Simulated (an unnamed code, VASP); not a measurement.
## One calculation of Te2Pb, two programs

```
Te Pb
1.0
     0.00000    3.64233    3.64233
     3.64233    0.00000    3.64233
     3.64233    3.64233    0.00000
Te Pb
2 1
Direct
  0.25000 0.25000 0.25000
  0.75000 0.75000 0.75000
  0.00000 0.00000 0.00000
```

Alike in both runs: functional PBE; k mesh 8 × 8 × 8; occupations fermi-dirac, width 0.0172 eV; no spin polarisation.

The unnamed code relaxed the structure, and its values are those at the end. VASP's run is a single point on that final structure, the one shown.

```csv
,VASP,unnamed code
version,VASP 6.6.1,unnamed code
potentials or method,"VASP PAW PBE potentials, release 64 (Te, Pb_d)",PAW plane waves
plane-wave cutoff (eV),520,420
valence electrons in the cell,26,46
```

|  | VASP | unnamed code | unnamed code less VASP |
| --- | --- | --- | --- |
| pressure (GPa) | 6.1 | 6.2 | +0.05 |

The two sets of potentials don't hold the same shells in valence. The unnamed code warned: «stress_scf_threshold_loose».

Spin-orbit coupling is left out, which matters for the levels of Pb, Te.

Time and hardware:

- unnamed code: 7 s of wall time on 2 threads of an AMD EPYC 9R14 (Zen 4), started by `dft run input.yaml --threads 2 --pin off --max-ram 3584MiB --backend cpu --events-out ev --progress --plain --runs-dir out`.

Each run was timed once on a host shared with other jobs, which can slow it. The unnamed code's time covers its whole relaxation. The unnamed code was a development build. These times show the scale of the cost.
